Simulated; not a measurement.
## A ZnO sheet with a substitutional Co in every 6 sites: bands and core levels

Aim: core-level components, unfolded bands and work function of a ZnO sheet with a substitutional Co in every 6 sites.

Program: an electronic-structure code. Level of theory: DFT, r2SCAN, plane-wave PAW, default files, scalar-relativistic. Results are calculated unless marked as measured.

Most raw output is cut from this account.

In doubt: on Fe and Co compounds r2SCAN can change the orbital order between nearby geometries, unless the shell is half filled (step 3), which bears on forces and vibrations.

## 1. Set-up

The cell holds 2 atoms: 1 Zn and 1 O. Its edges and angles: a = 3.290 Å, b = 3.290 Å, c = 16.000 Å, α = 90.0°, β = 90.0°, γ = 120.0°. It derives from ZnO. Vacuum lies along c.

## 2. The plain sheet

The plain sheet, as typed and not relaxed, is the reference.

input.yaml reads:

```yaml
crystal:
  lattice:
    - [3.29, 0.0, 0.0]
    - [-1.645, 2.8492235785, 0.0]
    - [0.0, 0.0, 16.0]
  atoms:
    - { symbol: Zn, position: [0.3333333333, 0.6666666667, 0.5] }
    - { symbol: O, position: [0.6666666667, 0.3333333333, 0.5] }
kpoints:
  mp_grid: { grid: [24, 24, 1] }
  band_path:
    path:
      - [0.3333333333333, 0.3333333333333, 0.0]
      - [0.0, 0.0, 0.0]
      - [0.5, 0.0, 0.0]
      - [0.3333333333333, 0.3333333333333, 0.0]
    npoints: 20
scf:
  occupations: { method: fermi_dirac, width: 0.03 }
  n_extra_bands: 8
hamiltonian:
  xc: r2scan
  pseudopotentials: { kind: paw }
output:
  forces: true
  write_potential: true
  volumetric_format: []
  efg: { contact_densities: true }
  dos:
    projected: true
    de: 0.05
    e_range: [-30, 12]
    method: { smearing: { sigma: 0.1, scheme: gaussian } }
  fatbands: true
```

The run is started by

```sh
> dft run input.yaml --threads 8 --pin off --max-ram 12288MiB --backend cpu --events-out ev --progress --plain --runs-dir out
```

The job ended after 12 s (8 threads of Arm Neoverse N1, shared host; peak memory 0.84 GiB; 89 s of CPU time).

Numbers from this step:

```yaml
free_energy: -3894.2380 eV
fermi_energy: -2.401 eV
symmetry_operations: 12
gap_on_the_k_mesh: 2.057 eV
zero_of_energy: valence-band maximum
share_of_occupied_states_in_no_projected_shell: 0.0092 of the occupied states in the window
gap_on_the_path: 2.057 eV
least_direct_gap_on_the_path: 2.057 eV
valence_top_on_path: 0 eV
ionisation_potential_upper_face: 5.383 eV
upper_vacuum_level_less_the_lowest_empty_level_kohn_sham_affinity: 3.326 eV
ionisation_potential_lower_face: 5.383 eV
```

The electronic bands at the labelled points (eV, zero at the valence-band maximum; v1 is the highest filled band, c1 the lowest empty one):

| point | v4 | v3 | v2 | v1 | c1 | c2 | c3 |
| --- | --- | --- | --- | --- | --- | --- | --- |
| K | -4.20 | -3.75 | -3.65 | -0.82 | 7.34 | 7.83 | 9.38 |
| halfway | -4.79 | -2.28 | -1.59 | -1.36 | 4.65 | 5.85 | 7.04 |
| Γ | -4.85 | -2.60 | 0.00 | 0.00 | 2.06 | 4.94 | 5.44 |
| halfway | -4.81 | -2.01 | -1.78 | -0.90 | 4.12 | 5.64 | 6.64 |
| M | -4.65 | -3.77 | -1.88 | -1.00 | 6.57 | 6.71 | 8.19 |
| halfway | -4.57 | -3.81 | -2.58 | -0.91 | 6.96 | 7.21 | 8.52 |
| K | -4.20 | -3.75 | -3.65 | -0.82 | 7.34 | 7.83 | 9.38 |

Of the projections kept (Zn1, O2, not projected), the largest for each band there; the rest of the weight can lie on other orbitals:

| point | v4 | v3 | v2 | v1 | c1 | c2 | c3 |
| --- | --- | --- | --- | --- | --- | --- | --- |
| K | Zn1 0.96 | O2 0.83 | Zn1 0.56 | O2 0.88 | not projected 1.00 | Zn1 0.68 | not projected 0.97 |
| Γ | Zn1 1.00 | O2 0.94 | O2 0.71 | O2 0.71 | Zn1 0.77 | not projected 0.97 | not projected 0.99 |
| M | Zn1 0.94 | Zn1 0.68 | O2 0.76 | O2 0.88 | Zn1 0.51 | not projected 1.00 | not projected 0.78 |
| K | Zn1 0.96 | O2 0.83 | Zn1 0.56 | O2 0.88 | not projected 1.00 | Zn1 0.68 | not projected 0.97 |

Maxima picked by a test of local sharpness, so broad peaks and shoulders can be missing; peaks within 0.45 eV of a curve's cut are left out. Valence peaks, by row:

| photon energy (eV) | binding energy (eV) | height (% of the maximum within 13 eV) | main shell | its share (%) |
| --- | --- | --- | --- | --- |
| 21.2 | 6.05 | 56.92 | O 2p | 84.96 |
| 21.2 | 5.3 | 50.17 | O 2p | 65.13 |
| 21.2 | 3.55 | 27 | O 2p | 89.75 |
| 21.2 | 1.05 | 100 | O 2p | 98.17 |
| 150 | 18.1 | 10.91 | O 2s | 92.88 |
| 150 | 5.95 | 39.48 | Zn 3d | 89.45 |
| 150 | 4.9 | 100 | Zn 3d | 98.56 |
| 150 | 3.65 | 13.48 | Zn 3d | 83.34 |
| 150 | 1.05 | 15.15 | O 2p | 55.47 |
| 1487 | 18.1 | 28.93 | O 2s | 94.48 |
| 1487 | 4.9 | 100 | Zn 3d | 98.83 |
| 1487 | 3.65 | 13.32 | Zn 3d | 84.58 |
| 1487 | 1.9 | 8.551 | Zn 3d | 79.19 |
| 1487 | 1.1 | 8.619 | Zn 3d | 77.62 |
| 5950 | 18.1 | 144.5 | O 2s | 90.98 |
| 5950 | 6 | 46.16 | Zn 3d | 69.71 |
| 5950 | 4.9 | 100 | Zn 3d | 90.14 |
| 5950 | 3.6 | 31.53 | Zn 4s | 62.17 |
| 8048 | 18.1 | 205.7 | O 2s | 89.26 |
| 8048 | 6 | 53.23 | Zn 3d | 55.87 |
| 8048 | 4.85 | 100 | Zn 3d | 82.01 |
| 8048 | 3.6 | 45.72 | Zn 4s | 74.34 |

From the valence-band maximum. Planar mean, electrostatic potential against z:

| z (Å) | planar mean, electrostatic potential (eV) |
| --- | --- |
| 0.0 | 5.38 |
| 0.5 | 5.38 |
| 1.0 | 5.38 |
| 1.5 | 5.38 |
| 2.0 | 5.38 |
| 2.5 | 5.38 |
| 3.0 | 5.38 |
| 3.5 | 5.38 |
| 4.0 | 5.38 |
| 4.5 | 5.38 |
| 5.0 | 5.38 |
| 5.5 | 5.36 |
| 6.0 | 5.30 |
| 6.5 | 5.00 |
| 7.0 | 3.53 |
| 7.5 | -4.79 |
| 8.0 | -12.6 |
| 8.5 | -4.79 |
| 9.0 | 3.53 |
| 9.5 | 5.00 |
| 10.0 | 5.30 |
| 10.5 | 5.36 |
| 11.0 | 5.38 |
| 11.5 | 5.38 |
| 12.0 | 5.38 |
| 12.5 | 5.38 |
| 13.0 | 5.38 |
| 13.5 | 5.38 |
| 14.0 | 5.38 |
| 14.5 | 5.38 |
| 15.0 | 5.38 |
| 15.5 | 5.38 |

Recipe: projected DOS times atomic cross section and asymmetry factor (linear light, 0° from the polarisation), occupied states only, Fermi edge at 77 K, a Lorentzian width of 0.1 eV growing by 0.03 eV per eV of binding energy, and a resolution of 0.35 eV. Each atom is damped by exp[−depth/(λ cos θ)], θ = 75° from the normal, λ from the universal curve. Curves are cut 10 eV under the photon energy, above any shell that the free atom's threshold puts out of reach, or at the lower edge of the window: 11.2 eV at 21.2 eV, 20.2 eV at 150 eV, 20.2 eV at 1486.7 eV, 20.2 eV at 5950 eV and 20.2 eV at 8047.8 eV. Matrix elements of the solid and inelastic losses aren't modelled, nor non-dipole terms, which matter above 3 keV.

How the area divides among the shells (%):

| shell | 21.2 eV | 150 eV | 1486.7 eV | 5950 eV | 8047.8 eV |
| --- | --- | --- | --- | --- | --- |
| Zn 4s | 0.1 | 0.2 | 2.4 | 16.9 | 22.9 |
| Zn 3d | 12.8 | 81.1 | 77.2 | 36.3 | 26.3 |
| O 2s | 0.0 | 7.2 | 18.4 | 45.6 | 49.8 |
| O 2p | 87.0 | 11.5 | 1.8 | 0.9 | 0.7 |

Cross sections used, in Mb an electron:

| shell | 21.2 eV | 150 eV | 1486.7 eV | 5950 eV | 8047.8 eV |
| --- | --- | --- | --- | --- | --- |
| Zn 4s | 0.018 | 0.016 | 4.0e-4 | 2.2e-5 | 1.1e-5 |
| Zn 3d | 0.39 | 0.51 | 0.0011 | 5.4e-6 | 1.5e-6 |
| O 2s | - | 0.15 | 9.4e-4 | 1.8e-5 | 7.3e-6 |
| O 2p | 2.7 | 0.098 | 6.3e-5 | 3.1e-7 | 9.4e-8 |

## 3. Relaxation

System of this step: Zn2CoO3. The cell holds 6 atoms: 1 Co, 2 Zn and 3 O. Cell: a = 5.698 Å, b = 5.698 Å, c = 14.613 Å, α = 90.0°, β = 90.0°, γ = 120.0°. It derives from ZnO. How the cell was made: modified sheet; atom substituted; group: Co. Vacuum lies along c.

The cut or typed positions aren't at rest, and spectra shift with geometry, so the relaxation comes first. A dipole correction cancels the field between unlike faces.

input.yaml reads:

```yaml
crystal:
  lattice:
    - [4.935, 2.8492235785, 0.0]
    - [-4.935, 2.8492235785, 0.0]
    - [0.0, 0.0, 14.6133259455]
  atoms:
    - { symbol: Co, position: [0.001542324, 0.669198118, 0.520985159], spin: 2.0 }
    - { symbol: Zn, position: [0.667693593, 0.008447799, 0.480812534] }
    - { symbol: O, position: [0.66408177, 0.665081234, 0.480105089], spin: 0.3 }
    - { symbol: O, position: [0.335064904, 0.003414923, 0.479319319], spin: 0.3 }
    - { symbol: Zn, position: [0.33224462, 0.331669989, 0.479214099] }
    - { symbol: O, position: [0.001284604, 0.334919452, 0.479014841], spin: 0.3 }
magnetization:
  spin_polarized: true
kpoints:
  mp_grid: { grid: [6, 6, 1] }
scf:
  occupations: { method: fermi_dirac, width: 0.03 }
  n_extra_bands: 8
hamiltonian:
  xc: r2scan
  pseudopotentials: { kind: paw }
output:
  forces: true
  write_potential: true
  volumetric_format: []
efield:
  axis: 3
  dipole_correction: true
relax:
  f_tol: 0.03
  max_steps: 45
```

Run time: 11 min. Hardware: 8 threads; peak memory 2.4 GiB.

The steps of the relaxation:

| step | energy less that of the first step (eV) | largest force component (eV/Å) |
| --- | --- | --- |
| 1 | 0.0000 | 2.2324 |
| 2 | -0.3911 | 1.0774 |
| 3 | -0.5480 | 0.5632 |
| 4 | -0.5851 | 0.4680 |
| 5 | -0.6033 | 0.2415 |
| 6 | -0.6061 | 0.3256 |
| 7 | -0.6109 | 0.0655 |
| 8 | -0.6113 | 0.0333 |
| 9 | -0.6114 | 0.0090 |

The atoms that moved most (Å):

| atom | dx | dy | dz | length |
| --- | --- | --- | --- | --- |
| Co1 | -0.048 | -0.032 | -0.501 | 0.504 |
| O6 | -0.003 | 0.031 | 0.110 | 0.114 |
| O4 | 0.029 | -0.019 | 0.107 | 0.113 |
| Zn5 | 0.012 | -0.003 | 0.106 | 0.107 |
| O3 | -0.013 | 0.014 | 0.094 | 0.096 |
| Zn2 | 0.023 | 0.010 | 0.084 | 0.088 |

The relaxed structure:

```xyz
6
Lattice="4.9350 2.8492 0.0000 -4.9350 2.8492 0.0000 0.0000 0.0000 14.6133" Properties=species:S:1:pos:R:3
Co   -3.3434    1.8793    7.1123
Zn    3.2763    1.9360    7.1107
O    -0.0180    3.8011    7.1098
O     1.6658    0.9449    7.1114
Zn    0.0150    1.8885    7.1090
O    -1.6491    0.9888    7.1097
```

This step gave:

- free energy: -13487.2263 eV
- Fermi energy: -1.591 eV
- magnetization: 3.000 μB
- absolute magnetization: 3.113 μB
- site moments: 2.404, 0.01354, 0.1148, 0.07689, 0.01356, 0.07769 μB
- symmetry operations: 1
- gap on the k-mesh: 1.186 eV
- ionisation potential, upper face: 4.489 eV
- upper vacuum level less the lowest empty level (Kohn–Sham affinity): 3.303 eV
- ionisation potential, lower face: 4.489 eV

The relaxation ends 102 meV an atom lower, with a largest force component of 0.0090 eV/Å.

(Continued in part 2 of 3.)

[Logs are printed without paths, hosts, clocks, repeated set-up lines and the standing remarks that a program may print on its own settings, such as how far it seeks lower states.]

[Hosts, paths, dates, database ids (printed as entryN), source tags and the programs' standing remarks are cut or masked in the printed files.]

[Maps of the electrostatic potential energy from the program leave out the sawtooth potential of an applied field or a dipole correction, so their vacuum need not be flat; work functions include it.]
